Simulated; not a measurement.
Input

```yaml
crystal:
  lattice:
    - [2.9555014802, 0.0, 0.0]
    - [0.0, 2.9555014802, 0.0]
    - [0.0, 0.0, 2.9555014802]
  atoms:
    - { symbol: Hf, position: [0.0, 0.0, 0.0] }
hamiltonian:
  xc: blyp
  pseudopotentials:
    kind: paw
    paw:
      Hf: "pseudopotentials/Hf.paw"
basis:
  ecutwfc: 420
  fft_grid_basis: typed
kpoints:
  mp_grid: { grid: [17, 17, 17], shift: [0, 0, 0] }
magnetization:
  spin_polarized: false
scf:
  occupations: { method: fermi_dirac, width: 0.1 }
```

Terminal output

```
Engine: dft, x86_64-unknown-linux-gnu
Pseudopotentials: kind: paw
Pseudopotential: Hf, paw, valence charge 26, recommended cutoff 420 eV (normal) 
Functional definition: BLYP
  parameter beta = 0.0042
  parameter a = 0.04918
  parameter b = 0.132
  parameter c = 0.2533
  parameter d = 0.349
  exchange = b88_x(beta = beta)
  correlation = lyp_c(a = a, b = b, c = c, d = d)
Crystal: 1 atoms, lattice volume = 25.816 Å³
Basis set: ecut = 420 eV, 485 PW (Γ), exchange–correlation on 40×40×40 points (8 copies of the dense FFT grid, shifted against one another)
Bands: 17, of which v1, the nominal top of the filled ones, is band 13 counted from 1 (12 counted from 0)
Symmetry: 48 space group operations
Space group: Pm-3m (ITA 221), of the structure as read, at distance tolerance 3.0e-5 Å
k-points: 165 of 4913
Non-local potential: Hf, projectors of the file, l = 0: 3, l = 1: 2, l = 2: 2, l = 3: 3
PAW form: soft (Blöchl's): semilocal exchange-correlation on the pseudo side does not see the compensation charge
PAW frozen core: Hf, regenerated for the run's functional, and the local potential with it (the file was generated under x = pbe(κ = 0.804, μ = 0.2195149727645171), c = pbe(β = 0.06672455060314922))
PAW one-centre angular grid: Hf, 590 points (default); XC on 64 Gauss nodes
Initial density: superposition of atomic densities (neutral atoms: chi_scale 0, normalization atom), corrected by the library's trained network
Initial wavefunctions: pseudopotential atomic-orbital guess
Functional: x = b88, c = lyp
SCF iter   1: F=—  HF=-15744.148271 eV  |F-HF|=—  |Δ(HF+E_count)|=         —  Δρ=9.05e-3  dr2=3.18e-2  ethr=1.77e-3  ⟨swp⟩=4.8  Hψ=12046  notcnv=0
SCF iter   2: F=—  HF=-15744.144234 eV  |F-HF|=—  |Δ(HF+E_count)|=   4.04e-3  Δρ=6.33e-3  dr2=1.71e-2  ethr=1.22e-4  ⟨swp⟩=1.0  Hψ=4126  notcnv=0
SCF iter   3: F=—  HF=-15744.141141 eV  |F-HF|=—  |Δ(HF+E_count)|=   3.09e-3  Δρ=1.91e-3  dr2=6.11e-4  ethr=6.56e-5  ⟨swp⟩=2.9  Hψ=4946  notcnv=0
SCF iter   4: F=—  HF=-15744.140891 eV  |F-HF|=—  |Δ(HF+E_count)|=   2.50e-4  Δρ=5.06e-4  dr2=4.31e-5  ethr=2.35e-6  ⟨swp⟩=2.0  Hψ=4983  notcnv=0
SCF iter   5: F=—  HF=-15744.140926 eV  |F-HF|=—  |Δ(HF+E_count)|=   3.42e-5  Δρ=2.21e-4  dr2=7.89e-6  ethr=1.66e-7  ⟨swp⟩=2.0  Hψ=4991  notcnv=0
SCF iter   6: F=—  HF=-15744.140941 eV  |F-HF|=—  |Δ(HF+E_count)|=   1.55e-5  Δρ=5.93e-5  dr2=6.34e-7  ethr=3.03e-8  ⟨swp⟩=2.0  Hψ=4986  notcnv=0
SCF iter   7: F=-15744.140941 eV  HF=-15744.140941 eV  |F-HF|=1.21e-8  |Δ(HF+E_count)|=   3.80e-7  Δρ=8.87e-6  dr2=1.49e-8  ethr=3.85e-10  ⟨swp⟩=3.8  Hψ=8460  notcnv=0
SCF 1 converged in 7 iterations: F = -15744.140941 eV  dr2 = 1.49e-8
SCF converged after 7 iterations
Free energy (F): -15744.140941 eV
Harris-Foulkes:  -15744.140941 eV  (|F-HF|=1.21e-8)
Internal energy: -15744.081957 eV  (E = F + TS)
E sigma→0 (E₀):  -15744.111449 eV
Entropy (-TS):   -0.058984 eV (-58.984 meV/atom)
Fermi energy:    17.002734 eV
--- Per-component energies (eV) ---
  E_band       = -33.739564
  E_kinetic    = 426.115848
  E_local      = -5621.250768  (includes V_loc(G=0)·N_el)
  E_nonlocal   = -1245.871724
  E_hartree    = 2622.189292
  E_xc         = -297.518468
  E_vxc        = -261.438590  (∫ρ·V_xc dr)
  E_paw        = -6955.404358  (= ΣΔE_a)
  E_vpaw       = 1424.336866  (= ΣTr[D̂ρ^β])
  E_aug_tail   = -0.000001  (compensation charges beyond the density's cutoff)
  E_ewald      = -4672.423410
  E_core_change = 0.081632  (= ΣΔE_core)
  E_smearing   = -0.058984  (= −TS)
  E_closure    = 0.000000  (closes the sum)
  Σ components = -15744.140941   (vs F -15744.140941, Δ=0.00e0)
```

Time and hardware: the run behind this took 0.96 s (wall time) on 2 threads of Intel Xeon 6975P-C (Granite Rapids). The host was shared with other jobs. The program was a development build.
